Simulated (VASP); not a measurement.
# MnO, DFT+U run: which settings are enough?

MnO, P6_3mc (no. 186), 4 atoms in the cell. PBE, DFT+U; PAW potentials Mn_pv, O (PBE set). VASP 6.6.1.

Wanted: pressure within 0.5 GPa; gap within 0.02 eV; site moments within 0.02 μB; forces within 0.01 eV/Å.

U: 3 eV on Mn d; Moments started: antiparallel; LDAUTYPE: 2.

POSCAR:
```
MnO
1.0
    3.3717000000      0.0000000000      0.0000000000
   -1.6858500000      2.9199778539      0.0000000000
    0.0000000000      0.0000000000      5.3855000000
Mn O
2 2
Direct
    0.6666666667      0.3333333333      0.5109600000
    0.3333333333      0.6666666667      0.0109600000
    0.6666666667      0.3333333333      0.8754700000
    0.3333333333      0.6666666667      0.3754700000
```

The series start from LMAXMIX: 4; Density mixing: linear for magnets; Electronic algorithm: Normal; k-point spacing (1/Å): 0.35; Cutoff (eV): 430; Precision mode: Accurate. Each series keeps the choices made before it, and each single choice may use up half of a tolerance.

## LMAXMIX

| LMAXMIX | Pressure (GPa) | Gap (eV) | Site moments, largest deviation (μB) | Forces, largest deviation (eV/Å) | SCF iterations | Time (s) |
|---|---|---|---|---|---|---|
| 4 | 4.07 | 0.458 | 0.000 | 0.000 | 16 | 12 |
| 2 | 4.07 | 0.458 | 0.000 | 0.000 | 16 | 12 |

Chosen: 4; no other choice that stays within half of the tolerance saves 30 % of the time.

## Density mixing

| Density mixing | Pressure (GPa) | Gap (eV) | Site moments, largest deviation (μB) | Forces, largest deviation (eV/Å) | SCF iterations | Time (s) |
|---|---|---|---|---|---|---|
| linear for magnets | 4.07 | 0.458 | 0.000 | 0.000 | 16 | 12 |
| default | 4.06 | 0.458 | 0.000 | 0.000 | 16 | 12 |
| AMIX 0.2, AMIX_MAG 0.8 | 4.07 | 0.458 | 0.000 | 0.000 | 17 | 13 |

Chosen: linear for magnets.

## Electronic algorithm

| Electronic algorithm | Pressure (GPa) | Gap (eV) | Site moments, largest deviation (μB) | Forces, largest deviation (eV/Å) | SCF iterations | Time (s) |
|---|---|---|---|---|---|---|
| Normal | 4.07 | 0.458 | 0.000 | 0.000 | 16 | 12 |
| Fast | 4.11 | 0.458 | 0.000 | 0.000 | 19 | 15 |
| All | 4.07 | 0.458 | 0.000 | 0.000 | 20 | 17 |
| Damped | 4.04 | 0.458 | 0.000 | 0.000 | 25 | 16 |

Chosen: Normal.

## k-point spacing (1/Å)

| k-point spacing (1/Å) | Pressure (GPa) | Gap (eV) | Site moments, largest deviation (μB) | Forces, largest deviation (eV/Å) | SCF iterations | Time (s) |
|---|---|---|---|---|---|---|
| 0.6 | 4.24 | 0.456 | 0.004 | 0.012 | 16 | 6.6 |
| 0.45 | 4.13 | 0.470 | 0.001 | 0.005 | 16 | 7.2 |
| 0.35 | 4.07 | 0.458 | 0.000 | 0.001 | 16 | 12 |
| 0.27 | 4.08 | 0.462 | 0.000 | 0.000 | 16 | 15 |
| 0.2 (reference) | 4.08 | 0.458 | 0.000 | 0.000 | 16 | 27 |

Chosen: 0.35, the loosest value from which every tighter one stays within half of the tolerance.

## Cutoff (eV)

| Cutoff (eV) | Pressure (GPa) | Gap (eV) | Site moments, largest deviation (μB) | Forces, largest deviation (eV/Å) | SCF iterations | Time (s) |
|---|---|---|---|---|---|---|
| 300 | -21.98 | 0.439 | 0.001 | 0.015 | 16 | 10 |
| 360 | -3.45 | 0.444 | 0.000 | 0.001 | 16 | 12 |
| 430 | 4.07 | 0.458 | 0.000 | 0.000 | 16 | 12 |
| 520 | 6.24 | 0.459 | 0.000 | 0.001 | 16 | 19 |
| 700 (reference) | 6.06 | 0.461 | 0.000 | 0.000 | 16 | 28 |

Chosen: 520.

## Precision mode

| Precision mode | Pressure (GPa) | Gap (eV) | Site moments, largest deviation (μB) | Forces, largest deviation (eV/Å) | SCF iterations | Time (s) |
|---|---|---|---|---|---|---|
| Accurate | 6.24 | 0.459 | 0.000 | 0.000 | 16 | 19 |
| Normal | 6.25 | 0.459 | 0.000 | 0.002 | 16 | 12 |

Chosen: Normal, the fastest of those that stay within half of the tolerance.

## All choices together

| Input | Pressure (GPa) | Gap (eV) | Site moments, largest deviation (μB) | Forces, largest deviation (eV/Å) | Time (s) |
|---|---|---|---|---|---|
| U tags alone: default cutoff, precision, mixing, smearing and parallel starting moments (naive) | crashed | crashed | crashed | crashed | 7.5 |
| chosen settings | 6.25 | 0.459 | 0.000 | 0.002 | 12 |
| reference settings throughout | 6.05 | 0.461 | 0.000 | 0.000 | 64 |

The tolerance is met.

Values of the reference run: Site moments: 4.469, -4.469, -0.056, 0.056 μB.

## The input

INCAR:
```
ALGO     = Normal         # electronic algorithm
AMIX     = 0.2          
AMIX_MAG = 0.8          
BMIX     = 1E-4         
BMIX_MAG = 1E-4         
EDIFF    = 1E-6           # SCF threshold, eV
ENCUT    = 520            # plane-wave cutoff, eV
GGA      = PE             # functional
ISIF     = 2              # what is computed and relaxed
ISMEAR   = 0              # smearing method
ISPIN    = 2              # spin polarisation
LASPH    = True           # aspherical terms in the spheres
LCHARG   = False          # write CHGCAR
LDAU     = True           # DFT+U
LDAUJ    = 0 0          
LDAUL    = 2 -1           # shell
LDAUPRINT= 1            
LDAUTYPE = 2            
LDAUU    = 3 0            # U, eV
LMAXMIX  = 4              # l up to which the mixer works
LORBIT   = 11             # projections on sites
LREAL    = False          # projectors in reciprocal space
LWAVE    = False          # write WAVECAR
MAGMOM   = 5 -5 0 0       # initial moments
NELM     = 200            # most SCF steps
PREC     = Normal         # precision mode
SIGMA    = 0.05           # smearing width, eV
```

KPOINTS:
```
Automatic mesh
0
Gamma
  7 7 4
  0 0 0
```

Commands:
```
cat potpaw_PBE.64/Mn_pv/POTCAR potpaw_PBE.64/O/POTCAR > POTCAR
mpirun -np 4 vasp_std > vasp.out
```

Limits: this is another structure than the stable one of the compound; the series keep one set of starting moments; the moments are antiparallel here, which needn't be the real order.

The chosen input took VASP 6.6.1 12 s on 4 cores (Intel Xeon Platinum 8259CL @ 2.50GHz (Skylake/Cascade Lake)), a shared host.

## An input that fails: U typed against the POSCAR's order of elements

It runs to its end, but against the unchanged starting input it is off by 6.26 GPa in the pressure, 0.458 eV in the gap, 0.240 μB in the site moments, 0.433 eV/Å in the forces.

Changes against the starting input:
```
- NELM = 200
- LDAUL = 2 -1
- LDAUU = 3 0
+ NELM = 60
+ LDAUL = -1 2
+ LDAUU = 0 3
```
